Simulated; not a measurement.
The calculation used DFT PBE, scalar-relativistic, plane waves, PAW. Settings: cutoff 420 eV, Γ-centred meshes spaced at most about 0.3 Å⁻¹ (2π included), Gaussian smearing. No spin polarisation in the final relaxations.

All energies are static (0 K, no zero-point motion).

Two relaxed structures of Sn₅GeO₆:

A. Space group P1 (No. 1), triclinic, a = 5.095 Å, b = 5.454 Å, c = 8.438 Å, α = 73.8°, β = 89.8°, γ = 90.0°. Sn on its first site has 4 O at 2.20–2.38 Å; Sn on its second site is surrounded by 3 O at 2.11–2.27 Å and 1 O at 2.49 Å; Sn on its third site is surrounded by 4 O at 2.19–2.29 Å; Ge is surrounded by 3 O at 1.95–2.01 Å; around O on its first site lie 4 Sn at 2.21–2.31 Å and 4 O at 2.73–2.83 Å; 7 more sites not described.

B. Space group Cmm2 (No. 35), orthorhombic, a = 5.411 Å, b = 16.235 Å, c = 5.010 Å. Sn on a site of symmetry m has 4 O at 2.26–2.27 Å; Sn on a second site of symmetry m is surrounded by 4 O at 2.24–2.25 Å; Sn on a site of symmetry mm2 has 4 O at 2.25 Å; Ge has 4 O at 2.11 Å; O on a site of symmetry 2 is surrounded by 4 Sn at 2.24–2.26 Å and 4 O at 2.71–2.74 Å; 1 more site not described.

Question: Which is lower in energy, and by how much?

Answer: A is lower, by 5 meV/atom. A has space group P1 (No. 1), 18.8 Å³/atom and a gap of 0.74 eV on its mesh; B has space group Cmm2 (No. 35), 18.3 Å³/atom and a gap of 0.62 eV. Counting O atoms around Ge and Sn (those within 1.25 times the shortest such distance or 1.15 times the sum of covalent radii, 1.27 where that leaves under three; a plus sign parts nearer from farther groups; a slash parts the counts of unlike sites), A has Sn 3+1/4, Ge 3 and B has Sn 4, Ge 4. Both come from invented guesses.

No dispersion correction is applied, so the spacing and binding between layers, chains or molecules are poorly described (P1, Cmm2), and this can change margins and order among such cells. Kohn–Sham gaps at this level usually fall short of measured ones. Cells relaxed within their symmetry can be saddle points. The P1 cell of Sn5GeO6 came from shaking the Cmm2 one.

Time and hardware: of two of the runs behind this (PBE cell relaxation; inputs of 12 atoms), the shorter took 2 min of wall time and the longer 6.1 min, on 4 threads of Arm Neoverse V1. Launch command: `dft run input.yaml --threads 4 --pin off --max-ram 8192MiB --backend cpu --events-out ev --progress --plain --runs-dir out`. The hosts were shared, so the times are rough. The program was a development build.
